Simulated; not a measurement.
Computed with DFT PBE, scalar-relativistic, plane waves, PAW. Settings: cutoff 420 eV, Γ-centred meshes spaced at most about 0.3 Å⁻¹ (2π included), Gaussian smearing. No spin polarisation.

These are static total energies at zero pressure.

Two forms of Sc5AlN6 were relaxed alike.

A.

```xyz
12
Lattice="3.1471 0.0000 0.0000 -1.5736 2.7255 0.0000 0.0000 0.0000 15.3618" Properties=species:S:1:pos:R:3 pbc="T T T"
Sc    0.0000    1.8170   12.7423
Sc    1.5736    0.9085   10.1195
Sc    0.0000    1.8170    5.2423
Sc    1.5736    0.9085    2.6195
Sc    0.0000    0.0000    0.0000
Al    0.0000    0.0000    7.6809
N     0.0000    0.0000   11.4316
N     0.0000    1.8170    8.8127
N     1.5736    0.9085    6.5491
N     0.0000    0.0000    3.9302
N     0.0000    1.8170    1.3100
N     1.5736    0.9085   14.0518
```

B.

```xyz
12
Lattice="3.1605 0.0000 0.0000 0.0000 3.1605 0.0000 0.0000 0.0000 13.2943" Properties=species:S:1:pos:R:3 pbc="T T T"
Sc    0.0000    0.0000    8.7579
Sc    0.0000    0.0000    4.5364
Sc    1.5802    1.5802    2.2680
Sc    0.0000    0.0000    0.0000
Sc    1.5802    1.5802   11.0263
Al    1.5802    1.5802    6.6472
N     0.0000    0.0000    6.6472
N     1.5802    1.5802    4.5745
N     0.0000    0.0000    2.2592
N     1.5802    1.5802    0.0000
N     0.0000    0.0000   11.0351
N     1.5802    1.5802    8.7198
```

Question: Which placement of the atoms is lower in energy, and by how much?

Answer: A is lower, by 22 meV/atom. The two share one framework of sites and differ in which element sits where. A has Sc and Al ordered on rock salt sites, space group P-3m1 (No. 164), 11.0 Å³/atom and a gap of 0.14 eV on its mesh; B has Sc and Al ordered on rock salt sites, space group P4/mmm (No. 123), 11.1 Å³/atom and a gap of 0.06 eV. Counting N atoms around Al and Sc (those within 1.25 times the shortest such distance or 1.15 times the sum of covalent radii, 1.27 where that leaves under three), A and B both have Sc 6, Al 6. Both come from invented guesses. Shaken at random and relaxed again, A came back.

Kohn–Sham gaps at this level usually fall short of measured ones. Cells without such a test can be saddle points.
